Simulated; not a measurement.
# SiP2O7: the cost of one run

Program: an electronic-structure code. Level of theory: DFT, PBE, plane-wave PAW, default files, scalar-relativistic, as far as a step names no other. These are calculated values, not measurements.

A COD entry behind a cell of this session may itself be a prediction, so a difference from it is no test against experiment.

1 further run of the same task is left out (it didn't finish).

## (1) Starting point

The structure is cubic, space group Pa-3 (No. 205). Conventional cell: a = 7.473 Å, b = 7.473 Å, c = 7.473 Å, α = 90.00°, β = 90.00°, γ = 90.00°. Si (site symmetry -3) is surrounded by 6 O at 1.73 Å. P (site symmetry 3) is surrounded by 4 O at 1.50 to 1.61 Å. O (site symmetry 1) is surrounded by 1 P at 1.50 Å and 1 Si at 1.73 Å. O (site symmetry -3) has 2 P at 1.61 Å as nearest neighbours.

Coordinates:

```xyz
40
Lattice="7.4730 0.0000 0.0000 0.0000 7.4730 0.0000 0.0000 0.0000 7.4730" Properties=species:S:1:pos:R:3 pbc="T T T"
Si    0.0000    0.0000    0.0000
Si    3.7365    0.0000    3.7365
Si    3.7365    3.7365    0.0000
Si    0.0000    3.7365    3.7365
P     2.8081    2.8081    2.8081
P     0.9284    4.6649    6.5446
P     6.5446    0.9284    4.6649
P     4.6649    6.5446    0.9284
P     4.6649    4.6649    4.6649
P     6.5446    2.8081    0.9284
P     0.9284    6.5446    2.8081
P     2.8081    0.9284    6.5446
O     3.2686    1.3784    2.8069
O     0.4679    6.0946    6.5434
O     7.0051    2.3581    4.6661
O     4.2044    5.1149    0.9296
O     2.8069    3.2686    1.3784
O     6.5434    0.4679    6.0946
O     4.6661    7.0051    2.3581
O     0.9296    4.2044    5.1149
O     1.3784    2.8069    3.2686
O     6.0946    6.5434    0.4679
O     2.3581    4.6661    7.0051
O     5.1149    0.9296    4.2044
O     4.2044    6.0946    4.6661
O     7.0051    1.3784    0.9296
O     0.4679    5.1149    2.8069
O     3.2686    2.3581    6.5434
O     4.6661    4.2044    6.0946
O     0.9296    7.0051    1.3784
O     2.8069    0.4679    5.1149
O     6.5434    3.2686    2.3581
O     6.0946    4.6661    4.2044
O     1.3784    0.9296    7.0051
O     5.1149    2.8069    0.4679
O     2.3581    6.5434    3.2686
O     3.7365    3.7365    3.7365
O     0.0000    3.7365    0.0000
O     0.0000    0.0000    3.7365
O     3.7365    0.0000    0.0000
```

The earlier run gave: gap on the mesh 5.82 eV, largest force 0.012 eV/Å, pressure 12.7 GPa.

Like atoms gathered into sites:

```tsv
site	atoms	first shell	V_zz (10²¹ V/m²)	η	C_Q (MHz)
Si	1, 2, 3, 4	6 O at 1.73 Å	-0.51	0.00	–
P	5, 6, 7, 8, …	4 O at 1.50–1.61 Å	5.12	0.00	–
O13	13, 14, 15, 16, …	1 P at 1.50 Å, 1 Si at 1.73 Å, angle 147°	12.00	0.26	-7.42 (¹⁷O)
O37	37, 38, 39, 40	2 P at 1.61 Å, angle 180°	17.04	0.00	-10.5 (¹⁷O)
```

V_zz is the principal component of the electric field gradient with the largest magnitude, η = (V_xx − V_yy)/V_zz and C_Q = eQV_zz/h. Quadrupole moments are those of Pyykkö's year-2017 table. A dash under C_Q marks elements without a common quadrupolar isotope.

## (2) Trying other settings (kpoints.mp_grid.shift = [0.5, 0.5, 0.5])

input.yaml

```yaml
crystal:
  lattice:
    - [7.473, 0.0, 0.0]
    - [0.0, 7.473, 0.0]
    - [0.0, 0.0, 7.473]
  atoms:
    - { symbol: Si, position: [0.0, 0.0, 0.0] }
    - { symbol: Si, position: [0.5, 0.0, 0.5] }
    - { symbol: Si, position: [0.5, 0.5, 0.0] }
    - { symbol: Si, position: [0.0, 0.5, 0.5] }
    - { symbol: P, position: [0.375770893, 0.375770893, 0.375770893] }
    - { symbol: P, position: [0.124229107, 0.624229107, 0.875770893] }
    - { symbol: P, position: [0.875770893, 0.124229107, 0.624229107] }
    - { symbol: P, position: [0.624229107, 0.875770893, 0.124229107] }
    - { symbol: P, position: [0.624229107, 0.624229107, 0.624229107] }
    - { symbol: P, position: [0.875770893, 0.375770893, 0.124229107] }
    - { symbol: P, position: [0.124229107, 0.875770893, 0.375770893] }
    - { symbol: P, position: [0.375770893, 0.124229107, 0.875770893] }
    - { symbol: O, position: [0.4373837871, 0.1844467521, 0.3756016861] }
    - { symbol: O, position: [0.0626162129, 0.8155532479, 0.8756016861] }
    - { symbol: O, position: [0.9373837871, 0.3155532479, 0.6243983139] }
    - { symbol: O, position: [0.5626162129, 0.6844467521, 0.1243983139] }
    - { symbol: O, position: [0.3756016861, 0.4373837871, 0.1844467521] }
    - { symbol: O, position: [0.8756016861, 0.0626162129, 0.8155532479] }
    - { symbol: O, position: [0.6243983139, 0.9373837871, 0.3155532479] }
    - { symbol: O, position: [0.1243983139, 0.5626162129, 0.6844467521] }
    - { symbol: O, position: [0.1844467521, 0.3756016861, 0.4373837871] }
    - { symbol: O, position: [0.8155532479, 0.8756016861, 0.0626162129] }
    - { symbol: O, position: [0.3155532479, 0.6243983139, 0.9373837871] }
    - { symbol: O, position: [0.6844467521, 0.1243983139, 0.5626162129] }
    - { symbol: O, position: [0.5626162129, 0.8155532479, 0.6243983139] }
    - { symbol: O, position: [0.9373837871, 0.1844467521, 0.1243983139] }
    - { symbol: O, position: [0.0626162129, 0.6844467521, 0.3756016861] }
    - { symbol: O, position: [0.4373837871, 0.3155532479, 0.8756016861] }
    - { symbol: O, position: [0.6243983139, 0.5626162129, 0.8155532479] }
    - { symbol: O, position: [0.1243983139, 0.9373837871, 0.1844467521] }
    - { symbol: O, position: [0.3756016861, 0.0626162129, 0.6844467521] }
    - { symbol: O, position: [0.8756016861, 0.4373837871, 0.3155532479] }
    - { symbol: O, position: [0.8155532479, 0.6243983139, 0.5626162129] }
    - { symbol: O, position: [0.1844467521, 0.1243983139, 0.9373837871] }
    - { symbol: O, position: [0.6844467521, 0.3756016861, 0.0626162129] }
    - { symbol: O, position: [0.3155532479, 0.8756016861, 0.4373837871] }
    - { symbol: O, position: [0.5, 0.5, 0.5] }
    - { symbol: O, position: [0.0, 0.5, 0.0] }
    - { symbol: O, position: [0.0, 0.0, 0.5] }
    - { symbol: O, position: [0.5, 0.0, 0.0] }
kpoints:
  mp_grid: { grid: [3, 3, 3], shift: [0.5, 0.5, 0.5] }
scf:
  occupations: { method: fermi_dirac, width: 0.02 }
hamiltonian:
  xc: pbe
  pseudopotentials: { kind: paw }
output:
  forces: true
  stress: true
  populations: true
  efg: { quadrupole_moments_barn: { O: -0.02558 }, contact_densities: true }
```

The run is started by

```sh
$ dft run input.yaml --threads 1 --pin off --max-ram 3072MiB --backend cpu --events-out ev --progress --plain --runs-dir out
```

Q: Estimate wall time and peak memory on 1 thread of Arm Neoverse V1, shared host.

About 39 s, with a peak of 0.8 GiB.
